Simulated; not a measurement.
GdCu2Si2 (ThCr2Si2-type structure)

Computed with an electronic-structure code (plane waves, PAW, 500 eV cutoff): r²SCAN, scalar-relativistic, collinear spin, 10×10×10 k-mesh, Gaussian smearing of 0.05 eV. The datasets are the program's generated set soft_2.

```yaml
crystal:
  lattice:
    - [-1.99625, 1.99625, 4.94813]
    - [1.99625, -1.99625, 4.94813]
    - [1.99625, 1.99625, -4.94813]
  atoms:
    - { symbol: Gd, position: [0.00000, 0.00000, 0.00000] }
    - { symbol: Cu, position: [0.75000, 0.25000, 0.50000] }
    - { symbol: Cu, position: [0.25000, 0.75000, 0.50000] }
    - { symbol: Si, position: [0.38067, 0.38067, 0.00000] }
    - { symbol: Si, position: [0.61933, 0.61933, 0.00000] }
```

The Crystallography Open Database holds a cell of this formula and space group, from which this one stands far in volume, proportions or bonds. The database's entry of this formula in the relaxed cell's space group, I4/mmm, has axes of 3.922 × 3.922 × 9.993 Å and 15.37 Å³/atom (1988), the relaxed one 3.993 × 3.993 × 9.896 Å and 15.77.

Magnetic state: ferromagnetic, site spin moments Gd 7.06 μB.

The cell is relaxed to zero pressure at this level.

The cell has space group I4/mmm (read at 0.01 Å). In it the stress is -0.02, -0.02, 0.05, 0.00, 0.00, 0.00 GPa and the largest force component 0.007 eV/Å. Each change below starts from this cell, without further relaxation. Stress is in GPa, positive in compression, in the order xx, yy, zz, yz, xz, xy; energies are counted from the cell above and are free energies with the smearing's entropy, which match forces and stress in a metal.

**Question.** One atom was moved along a Cartesian axis, and these forces appeared. Which atom, and about how far?
```
atom  Fx (eV/Å)     Fy      Fz
 Gd1      0.039  0.000  -0.002
 Cu2      0.021  0.000   0.000
 Cu3     -0.302  0.000  -0.019
 Si4      0.252  0.000   0.026
 Si5     -0.009  0.000  -0.005
```

**Answer.** Atom 3 (Cu) is moved by 0.05 Å along x; the energy changes by 7.5 meV per cell.

**Question.** A single strain component, atoms carried along, gave the stress 0.09, 0.01, 0.07, 0.00, -2.19, 0.00. Which component, and about how large?

**Answer.** An engineering strain of 2 % in xz; the energy changes by 10.8 meV per cell.

Without a U the 4f levels of Gd lie too near the Fermi level, so their share of the states there, and what hangs on it, is overstated. These numbers lack spin–orbit coupling. The run wasn't fully tested for a lower electronic state. Site moments are of spin, integrated over atomic spheres. Only parallel moments were tried, so the real magnetic order may be another.

Cost: 3 timed runs behind this (inputs of 5 atoms) needed 1.7 to 2.4 min of wall time each, on 4 threads of Arm Neoverse V2. Launch command: `dft run input.yaml --threads 4 --pin off --max-ram 8192MiB --backend cpu --events-out ev --progress --plain --runs-dir out`. The hosts were shared with other jobs. The program was a development build.
